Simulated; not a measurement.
# Cost against accuracy for a junction: linear W chain

How cheap may the settings be?

Method: DFT PBE, plane waves, PAW; relaxation of a chain's period, in the first sound run; inputs show where later runs differ.

## 1. Set-up

The cell holds 1 atom: 1 W. Cell: a = 7.500 Å, b = 7.500 Å, c = 3.013 Å, α = 90.0°, β = 90.0°, γ = 90.0°. Vacuum lies along a and b. The structure's axis is c.

## 2. Relaxation of atoms and period

Band widths follow the bond lengths, so the chain is relaxed first. The atoms and the third cell vector are free; the box across stays fixed as vacuum. Moments are seeded so that a magnetic state can form if it lies lower. A Fermi-Dirac smearing is set since the result may be a metal. The pressure printed is a third of the stress's trace over the whole box, vacuum included; only the stress along the axis is relaxed.

The input, input.yaml:

```yaml
crystal:
  lattice:
    - [7.5, 0.0, 0.0]
    - [0.0, 7.5, 0.0]
    - [0.0, 0.0, 3.0132]
  atoms:
    - { symbol: W, position: [0.5, 0.5, 0.0], spin: 2.0 }
magnetization:
  spin_polarized: true
kpoints:
  mp_grid: { grid: [1, 1, 27] }
scf:
  occupations: { method: fermi_dirac, width: 0.05 }
hamiltonian:
  xc: pbe
relax:
  cell: { fix: [a, b, alpha, beta, gamma] }
  max_steps: 60
```

Launch:

```bash
dft run input.yaml --threads 4 --pin off --max-ram 8192MiB --backend cpu --events-out ev --progress --plain --runs-dir out
```

Numbers of over 12 decimals in the logs are rounded to 6 here.

Output:

```text
Engine: dft, aarch64-unknown-linux-gnu
Pseudopotentials: kind: paw
Pseudopotential: W, paw, valence charge 14, recommended cutoff 420 eV (normal), W.paw
Functional definition: PBE
  parameter kappa = 0.804
  parameter beta = 0.066725
  exchange = pbe_x(kappa = kappa, mu = beta*pi^2/3)
  correlation = pbe_c(beta = beta)
Crystal: 1 atoms, lattice volume = 169.493 Å³
Basis set: ecut = 420 eV, 3323 PW (Γ), exchange–correlation on 108×108×48 points (8 copies of the dense FFT grid, shifted against one another)
Bands: 12, of which v1, the nominal top of the filled ones, is band 7 counted from 1 (6 counted from 0)
Symmetry: 16 space group operations
Space group: P4/mmm (ITA 123), of the structure as read, at distance tolerance 5.5e-5 Å
Magnetic group: BNS 123.339 (UNI 999), of the structure as read, at distance tolerance 5.5e-5 Å
k-points: 14 of 27
Non-local potential: W, projectors of the file, l = 0: 3, l = 1: 2, l = 2: 2, l = 3: 1
PAW form: soft (Blöchl's): semilocal exchange-correlation on the pseudo side does not see the compensation charge
PAW one-centre angular grid: W, 590 points (default); XC on 64 Gauss nodes
Initial density: superposition of atomic densities (neutral atoms: chi_scale 0, normalization atom)
Starting moments: Σ|m| = 2 μB on 1 of 1 site
Initial wavefunctions: pseudopotential atomic-orbital guess
Functional: x = pbe(κ = 0.804, μ = 0.219515), c = pbe(β = 0.066725)
iter 1 solved again at ethr=2.50e-3 eV; its pass at ethr=3.10e-3 eV (dr2=3.50e-1 eV) is discarded
SCF iter   1: F=—  HF=-10377.407496 eV  |F-HF|=—  |Δ(HF+E_count)|=         —  Δρ=1.26e-2 (↑5.89e-3 ↓1.26e-2)  dr2=3.57e-1  dr2_m=1.05e-1  M=2.446 μB ∫|m|=2.446 μB  β_m=0.30  ethr=2.50e-3  ⟨swp⟩=1.0  Hψ=2381  notcnv=0
Mixer restart at iter 1: flushing history
preconditioner: auto → LDOS  [metal: Δε(μ)=0.050 eV  Ē_g=3.305 eV  σ=0.050 eV  W_gap=0.24  n_scr=12 (ndim 8)  ℏωp=7.0 eV  f_vac=0.606  D(μ)=5.45/eV (n_scr^D=42)]
spin=Collinear: LDOS preconditioning applied to the charge; magnetization (m = ρ↑ − ρ↓) channel mixes plain (no charge-response kernel on spin).
SCF iter   2: F=—  HF=-10377.445741 eV  |F-HF|=—  |Δ(HF+E_count)|=   3.82e-2  Δρ=9.43e-3 (↑6.07e-3 ↓9.43e-3)  dr2=1.58e-1  dr2_m=7.77e-2  M=2.594 μB ∫|m|=2.594 μB  β_m=0.64  ethr=2.50e-3  ⟨swp⟩=1.5  Hψ=370  notcnv=0
SCF iter   3: F=—  HF=-10377.892143 eV  |F-HF|=—  |Δ(HF+E_count)|=         —  Δρ=1.53e-2 (↑1.53e-2 ↓1.29e-2)  dr2=1.03e-1  dr2_m=2.78e-1  M=4.028 μB ∫|m|=4.028 μB  β_m=1.00  ethr=1.13e-3  ⟨swp⟩=3.0  Hψ=705  notcnv=0
Mixer restart at iter 3: flushing history
SCF iter   4: F=—  HF=-10377.936932 eV  |F-HF|=—  |Δ(HF+E_count)|=   4.48e-2  Δρ=2.97e-3 (↑2.97e-3 ↓2.20e-3)  dr2=2.26e-2  dr2_m=5.29e-3  M=4.263 μB ∫|m|=4.263 μB  β_m=0.64  ethr=3.57e-4  ⟨swp⟩=2.8  Hψ=809  notcnv=0  defer=8
SCF iter   5: F=—  HF=-10377.939987 eV  |F-HF|=—  |Δ(HF+E_count)|=   3.05e-3  Δρ=1.92e-3 (↑1.70e-3 ↓1.92e-3)  dr2=8.67e-4  dr2_m=4.78e-3  M=4.363 μB ∫|m|=4.363 μB  β_m=0.75  ethr=1.61e-4  ⟨swp⟩=2.4  Hψ=721  notcnv=0  defer=10
SCF iter   6: F=—  HF=-10377.944467 eV  |F-HF|=—  |Δ(HF+E_count)|=   4.48e-3  Δρ=8.91e-4 (↑8.17e-4 ↓8.91e-4)  dr2=1.35e-4  dr2_m=1.08e-3  M=4.403 μB ∫|m|=4.403 μB  β_m=0.88  ethr=6.19e-6  ⟨swp⟩=2.1  Hψ=623  notcnv=0  defer=11
SCF iter   7: F=—  HF=-10377.946323 eV  |F-HF|=—  |Δ(HF+E_count)|=   1.86e-3  Δρ=4.95e-4 (↑4.95e-4 ↓4.48e-4)  dr2=2.50e-5  dr2_m=3.40e-4  M=4.458 μB ∫|m|=4.458 μB  β_m=0.94  ethr=9.64e-7  ⟨swp⟩=2.4  Hψ=641  notcnv=0  defer=11
SCF iter   8: F=—  HF=-10377.946751 eV  |F-HF|=—  |Δ(HF+E_count)|=   4.28e-4  Δρ=3.87e-4 (↑3.87e-4 ↓3.44e-4)  dr2=2.39e-5  dr2_m=2.04e-4  M=4.501 μB ∫|m|=4.501 μB  β_m=0.55  ethr=1.79e-7  ⟨swp⟩=2.3  Hψ=621  notcnv=0  defer=11
SCF iter   9: F=-10377.947163 eV  HF=-10377.947152 eV  |F-HF|=1.10e-5  |Δ(HF+E_count)|=   4.02e-4  Δρ=1.37e-4 (↑1.37e-4 ↓1.13e-4)  dr2=1.58e-5  dr2_m=1.88e-5  M=4.587 μB ∫|m|=4.587 μB  β_m=0.85  ethr=1.71e-7  ⟨swp⟩=3.5  Hψ=777  notcnv=0  defer=11
SCF iter  10: F=-10377.947187 eV  HF=-10377.947178 eV  |F-HF|=8.94e-6  |Δ(HF+E_count)|=   2.58e-5  Δρ=4.91e-5 (↑4.91e-5 ↓4.72e-5)  dr2=7.49e-7  dr2_m=3.33e-6  M=4.596 μB ∫|m|=4.596 μB  β_m=0.92  ethr=1.13e-7  ⟨swp⟩=2.4  Hψ=612  notcnv=0  defer=11
SCF iter  11: F=-10377.947192 eV  HF=-10377.947192 eV  |F-HF|=1.70e-7  |Δ(HF+E_count)|=   1.39e-5  Δρ=3.27e-5 (↑3.27e-5 ↓2.74e-5)  dr2=1.43e-7  dr2_m=1.38e-6  M=4.609 μB ∫|m|=4.609 μB  β_m=0.96  ethr=5.35e-9  ⟨swp⟩=3.5  Hψ=718  notcnv=0  defer=11
SCF iter  12: F=-10377.947193 eV  HF=-10377.947193 eV  |F-HF|=2.48e-8  |Δ(HF+E_count)|=   9.46e-7  Δρ=8.70e-6 (↑8.70e-6 ↓7.63e-6)  dr2=1.59e-8  dr2_m=1.01e-7  M=4.604 μB ∫|m|=4.604 μB  β_m=0.91  ethr=1.02e-9  ⟨swp⟩=3.4  Hψ=698  notcnv=0  defer=11
SCF iter  13: F=-10377.947193 eV  HF=-10377.947193 eV  |F-HF|=1.18e-9  |Δ(HF+E_count)|=   6.10e-8  Δρ=2.17e-6 (↑2.17e-6 ↓2.02e-6)  dr2=1.25e-9  dr2_m=6.61e-9  M=4.605 μB ∫|m|=4.605 μB  β_m=0.96  ethr=1.14e-10  ⟨swp⟩=2.3  Hψ=557  notcnv=0  defer=11
SCF iter  14: F=-10377.947193 eV  HF=-10377.947193 eV  |F-HF|=2.53e-10  |Δ(HF+E_count)|=   4.51e-9  Δρ=4.01e-7 (↑4.01e-7 ↓3.54e-7)  dr2=7.70e-11  dr2_m=2.05e-10  M=4.605 μB ∫|m|=4.605 μB  ethr=8.93e-12  ⟨swp⟩=1.1  Hψ=1012  notcnv=0
at 1 of the mixer's solves, the last at iteration 8, it left a direction of its history that read negative out of its fit and stepped the other way along it
SCF 1 converged in 14 iterations: F = -10377.947193 eV  dr2 = 7.70e-11
  greatest PAW one-centre occupation: 1.000 electrons in one spin orbital (limit 2), on the W atom at site 0 (counted from 0), in its partial waves of l = 0
relax step   1: F+E_penalty+E_count = -10377.94719322 eV  Δ(F+E_penalty+E_count) = +0.000e0 eV  max|allowed force component| = 0.000e0 eV/Å  Δτ_max = 0.0000 Å  P = -1.013 GPa  Ω = 169.493 Å³  fix = [a, b, alpha, beta, gamma]  reactions: a -0.145, b -0.145 GPa  (14 SCF iters, dr2 threshold 1.00e-7 eV, accepted)
Crystal: 1 atoms, lattice volume = 161.673 Å³
Basis set: ecut = 420 eV, 3145 PW (Γ), exchange–correlation on 108×108×48 points (8 copies of the dense FFT grid, shifted against one another)
Initial density: handed on by an earlier stage of this run
Starting moments: Σ|m| = 2 μB on 1 of 1 site; this step starts from the density that it was given
Initial wavefunctions: those handed on with the density
iter 1 solved again at ethr=5.91e-5 eV; its pass at ethr=3.10e-3 eV (dr2=8.27e-3 eV) is discarded
[...]
SCF iter  10: F=-10378.365919 eV  HF=-10378.365919 eV  |F-HF|=1.36e-10  |Δ(HF+E_count)|=   3.55e-8  Δρ=1.22e-6 (↑1.22e-6 ↓5.86e-7)  dr2=1.27e-9  dr2_m=9.09e-10  M=2.985 μB ∫|m|=2.985 μB  ethr=1.38e-10  ⟨swp⟩=2.1  Hψ=1074  notcnv=0
SCF 3 converged in 10 iterations: F = -10378.365919 eV  dr2 = 1.27e-9
relax step   3: F+E_penalty+E_count = -10378.36591854 eV  Δ(F+E_penalty+E_count) = -2.359e-1 eV  max|allowed force component| = 0.000e0 eV/Å  Δτ_max = 0.0000 Å  P = -1.788 GPa  Ω = 153.410 Å³  energy of the carried Pulay correction = +5.304e-4 eV  fix = [a, b, alpha, beta, gamma]  reactions: a -0.169, b -0.169 GPa  (10 SCF iters, dr2 threshold 1.00e-7 eV, accepted)
[...]
relax step   4: F+E_penalty+E_count = -10378.67958167 eV  Δ(F+E_penalty+E_count) = -3.137e-1 eV  max|allowed force component| = 0.000e0 eV/Å  Δτ_max = 0.0000 Å  P = -2.135 GPa  Ω = 145.147 Å³  energy of the carried Pulay correction = +8.392e-4 eV  fix = [a, b, alpha, beta, gamma]  reactions: a -0.220, b -0.220 GPa  (9 SCF iters, dr2 threshold 1.00e-7 eV, accepted)
[...]
relax step   5: F+E_penalty+E_count = -10378.96081455 eV  Δ(F+E_penalty+E_count) = -2.812e-1 eV  max|allowed force component| = 0.000e0 eV/Å  Δτ_max = 0.0000 Å  P = -2.225 GPa  Ω = 136.885 Å³  energy of the carried Pulay correction = +1.178e-3 eV  fix = [a, b, alpha, beta, gamma]  reactions: a -0.232, b -0.232 GPa  (30 SCF iters, dr2 threshold 1.00e-7 eV, accepted)
[...]
relax step   6: F+E_penalty+E_count = -10379.12413765 eV  Δ(F+E_penalty+E_count) = -1.633e-1 eV  max|allowed force component| = 0.000e0 eV/Å  Δτ_max = 0.0000 Å  P = -0.059 GPa  Ω = 128.622 Å³  energy of the carried Pulay correction = +1.551e-3 eV  fix = [a, b, alpha, beta, gamma]  reactions: a -0.231, b -0.231 GPa  (11 SCF iters, dr2 threshold 1.00e-7 eV, accepted)
[...]
relax step   7: F+E_penalty+E_count = -10379.12440007 eV  Δ(F+E_penalty+E_count) = -2.624e-4 eV  max|allowed force component| = 0.000e0 eV/Å  Δτ_max = 0.0000 Å  P = -0.166 GPa  Ω = 128.984 Å³  energy of the carried Pulay correction = +1.534e-3 eV  fix = [a, b, alpha, beta, gamma]  reactions: a -0.231, b -0.231 GPa  (11 SCF iters, dr2 threshold 1.00e-7 eV, accepted)
Basis set: ecut = 420 eV, 2511 PW (Γ), exchange–correlation on 108×108×32 points (8 copies of the dense FFT grid, shifted against one another)
Initial wavefunctions: pseudopotential atomic-orbital guess (no wavefunctions were taken with the density)
iter 1 solved again at ethr=1.04e-7 eV; its pass at ethr=3.10e-3 eV (dr2=1.46e-5 eV) is discarded
SCF iter   1: F=—  HF=-10379.123828 eV  |F-HF|=—  |Δ(HF+E_count)|=         —  Δρ=5.56e-5 (↑5.56e-5 ↓5.56e-5)  dr2=2.25e-6  dr2_m=6.46e-12  M=0.000 μB ∫|m|=0.000 μB  β_m=0.65  ethr=1.04e-7  ⟨swp⟩=3.6  Hψ=3086  notcnv=0
preconditioner: auto → LDOS  [metal: Δε(μ)=0.063 eV  Ē_g=5.235 eV  σ=0.050 eV  W_gap=0.30  n_scr=8 (ndim 8)  ℏωp=8.0 eV  f_vac=0.625  D(μ)=2.96/eV (n_scr^D=20)]
spin=Collinear: LDOS preconditioning applied to the charge; magnetization (m = ρ↑ − ρ↓) channel mixes plain (no charge-response kernel on spin).
SCF iter   2: F=—  HF=-10379.123827 eV  |F-HF|=—  |Δ(HF+E_count)|=   1.24e-6  Δρ=2.00e-5 (↑2.00e-5 ↓1.99e-5)  dr2=3.33e-7  dr2_m=2.86e-12  M=0.000 μB ∫|m|=0.000 μB  β_m=0.61  ethr=1.61e-8  ⟨swp⟩=2.0  Hψ=536  notcnv=0
SCF iter   3: F=—  HF=-10379.123828 eV  |F-HF|=—  |Δ(HF+E_count)|=   2.80e-7  Δρ=3.56e-6 (↑3.56e-6 ↓3.55e-6)  dr2=1.75e-8  dr2_m=8.83e-13  M=0.000 μB ∫|m|=0.000 μB  β_m=0.72  ethr=2.38e-9  ⟨swp⟩=2.6  Hψ=544  notcnv=0
SCF iter   4: F=—  HF=-10379.123828 eV  |F-HF|=—  |Δ(HF+E_count)|=   9.77e-8  Δρ=9.55e-7 (↑9.50e-7 ↓9.55e-7)  dr2=1.92e-9  dr2_m=2.98e-13  M=0.000 μB ∫|m|=0.000 μB  β_m=0.81  ethr=1.25e-10  ⟨swp⟩=2.0  Hψ=424  notcnv=0
SCF iter   5: F=—  HF=-10379.123828 eV  |F-HF|=—  |Δ(HF+E_count)|=   4.35e-9  Δρ=2.81e-7 (↑2.79e-7 ↓2.81e-7)  dr2=2.50e-10  dr2_m=8.55e-14  M=0.000 μB ∫|m|=0.000 μB  β_m=0.84  ethr=1.37e-11  ⟨swp⟩=2.1  Hψ=447  notcnv=0
SCF iter   6: F=—  HF=-10379.123828 eV  |F-HF|=—  |Δ(HF+E_count)|=   8.01e-9  Δρ=8.97e-8 (↑8.77e-8 ↓8.97e-8)  dr2=1.11e-11  dr2_m=3.47e-14  M=0.000 μB ∫|m|=0.000 μB  β_m=0.86  ethr=1.78e-12  ⟨swp⟩=2.0  Hψ=426  notcnv=0
SCF iter   7: F=-10379.123828 eV  HF=-10379.123828 eV  |F-HF|=7.28e-12  |Δ(HF+E_count)|=  8.37e-11  Δρ=2.50e-8 (↑2.48e-8 ↓2.50e-8)  dr2=6.55e-13  dr2_m=5.81e-15  M=0.000 μB ∫|m|=0.000 μB  ethr=1.00e-12  ⟨swp⟩=4.3  Hψ=1291  notcnv=0
the starting moments were not kept: the SCF closed with an absolute magnetisation of 1.5e-6 μB, where they sum to 2 μB in size (1 site). That is at most 0.1 of that sum. Measured as dr2_m measures the in/out step, that magnetisation stands 5.6e-13 eV from none, at or under the dr2_threshold of 1.0e-11 eV: it is no larger than a step whose dr2_m would equal this threshold.
SCF 8 converged in 7 iterations: F = -10379.123828 eV  dr2 = 6.55e-13
relax step   8: F+E_penalty+E_count = -10379.12382760 eV  Δ(F+E_penalty+E_count) = +5.725e-4 eV  max|allowed force component| = 0.000e0 eV/Å  Δτ_max = 0.0000 Å  P = -0.170 GPa  Ω = 128.984 Å³  fix = [a, b, alpha, beta, gamma]  reactions: a -0.234, b -0.234 GPa  stress off target by 4.33e-2 GPa on what of the cell is left free  SCF on the basis re-selected at this cell (its energy is not comparable with the rows above)  (7 SCF iters)
basis re-selected at this cell: Δ(F+E_penalty+E_count) = +5.725e-4 eV, ΔP = -0.004 GPa vs the last step (what re-selecting the basis moved, of the pressure what is left beyond the Pulay correction that the steps carried, after the strain that the cell walked since its last selection, with what the two solves' SCF thresholds leave and, on support functions, any second-order correction that the steps lacked; it is no measure of the basis error at this ecutwfc). The dense FFT grid was sized anew with the basis: this SCF ran on 54×54×16 points, the steps before it on 54×54×24, so part of this shift can come from that change (see relax.cell in the input reference). [rest of the remark cut]
SCF converged after 7 iterations
Magnetization: 0.0000 μB (7.0000 up, 7.0000 down)
Absolute magnetization: 0.0000 μB (∫|ρ↑−ρ↓|, with the PAW one-centre terms)
Spin contamination: 0.0000 ħ² per cell (⟨S²⟩ above its minimum at these occupations)
Per-site moments (μB) at R_I (Å): [(8.715323656059563e-7, 0.945882)]
Free energy (F): -10379.123828 eV
Harris-Foulkes:  -10379.123828 eV  (|F-HF|=7.28e-12)
Internal energy: -10379.100189 eV  (E = F + TS)
E sigma→0 (E₀):  -10379.112008 eV
Entropy (-TS):   -0.023638 eV (-23.638 meV/atom)
Fermi energy:    -1.338717 eV
--- Per-component energies (eV) ---
  E_band       = -403.685230
  E_kinetic    = 445.741417
  E_local      = -2919.809223  (includes V_loc(G=0)·N_el)
  E_nonlocal   = 6.672472
  E_hartree    = 1210.700818
  E_xc         = -261.468049
  E_vxc        = -231.490145  (∫ρ·V_xc dr)
  E_paw        = -8563.764541  (= ΣΔE_a)
  E_vpaw       = -126.201320  (= ΣTr[D̂ρ^β])
  E_aug_tail   = -0.000061  (compensation charges beyond the density's cutoff)
  E_ewald      = -297.173022
  E_smearing   = -0.023638  (= −TS)
  E_closure    = -0.000000  (closes the sum)
  Σ components = -10379.123828   (vs F -10379.123828, Δ=0.00e0)
--- Forces (eV/Å), atoms counted from 1 ---
  atom   1  W      0.00000000     0.00000000     0.00000000
  max |Σ_I F_I| component: 1.01e-28 eV/Å
--- Stress (GPa, compression-positive) ---
       -0.233798       0.000000       0.000000
        0.000000      -0.233798       0.000000
        0.000000       0.000000      -0.043330
  P = ⅓ Tr σ = -0.1703 GPa (-1.703 kbar)
--- Relaxed structure (7 steps of the walk, 7 accepted, 1 SCFs on fresh bases) ---
  F+E_penalty+E_count = -10379.12382760 eV   max|allowed force component| = 0.000e0 eV/Å   (the final SCF, on the basis selected at the relaxed cell)
  cell:  # Å, volume = 128.9839 Å³
    - [7.5, 0.0, 0.0]
    - [0.0, 7.5, 0.0]
    - [0.0, 0.0, 2.293047]
  atoms:
    - { symbol: W, position: [0.5, 0.5, 0.0] }
```

Wall time 15 s (4 threads of Arm Neoverse V1, shared host); peak memory 0.43 GiB; 51 s of CPU time.

Step by step:

```csv
step,energy less that of the first step (eV),largest force component (eV/Å),pressure (GPa),volume (Å³)
1,0.0000,0.0000,-1.01,169.49
2,-0.1828,0.0000,-1.52,161.67
3,-0.4187,0.0000,-1.79,153.41
4,-0.7324,0.0000,-2.14,145.15
5,-1.0136,0.0000,-2.22,136.88
6,-1.1769,0.0000,-0.06,128.62
7,-1.1772,0.0000,-0.17,128.98
8*,-1.1766,0.0000,-0.17,128.98
```

Relaxation steps marked * repeat the geometry before them on a plane-wave basis chosen anew for their cell, so energy and pressure can jump there.

```csv
cell as run,before,after,change
c (Å),3.013,2.293,-23.9 %
```

Final coordinates:

```cif
data_structure
_symmetry_space_group_name_H-M 'P 1'
_symmetry_Int_Tables_number 1
_cell_length_a 7.5000
_cell_length_b 7.5000
_cell_length_c 2.2930
_cell_angle_alpha 90.000
_cell_angle_beta 90.000
_cell_angle_gamma 90.000
_cell_volume 128.98
loop_
_atom_site_label
_atom_site_type_symbol
_atom_site_fract_x
_atom_site_fract_y
_atom_site_fract_z
_atom_site_occupancy
W1 W 0.50000 0.50000 0.00000 1
```

Numbers from this step:

```yaml
energy_at_zero_smearing: -10379.1120 eV
cell_length_along_the_wire: 2.293 Å
```

The cell's length comes to 2.293 Å with no moment. That is -24 % against the start, more than a small adjustment.

The cell shrank by 23.9 % in its periodic edges.

(Continued in part 2 of 4.)

[Logs are printed without paths, hosts, clocks, repeated set-up lines and the standing remarks that a program may print on its own settings, such as how far it seeks lower states.]

[Hosts, paths, dates, database ids (printed as entryN), source tags and the programs' standing remarks are cut or masked in the printed files.]
